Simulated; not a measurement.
A relaxed 1×1 slab of 5 planes, cut along (100) from a bcc crystal of one element, has a cell area of 10.92 Å² and a bulk spacing of 1.652 Å between its first planes. All-electron LAPW (r²SCAN, scalar-relativistic, no spin polarisation) gives γ = 2.43 J/m², Φ = 3.55 eV and a change of the outer spacing of -14.5 %. The bcc structure needn't be the element's own.

Task: Which element is it?

Result: Nb. Other candidates weren't computed, and some may come near.

Timing: 3 timed runs behind this (inputs of 2 to 5 atoms) took 6.4 s to 3.3 min of wall time each, on 2 threads of Intel Xeon 6975P-C (Granite Rapids). The hosts were shared, so the times are rough. The program was a development build.
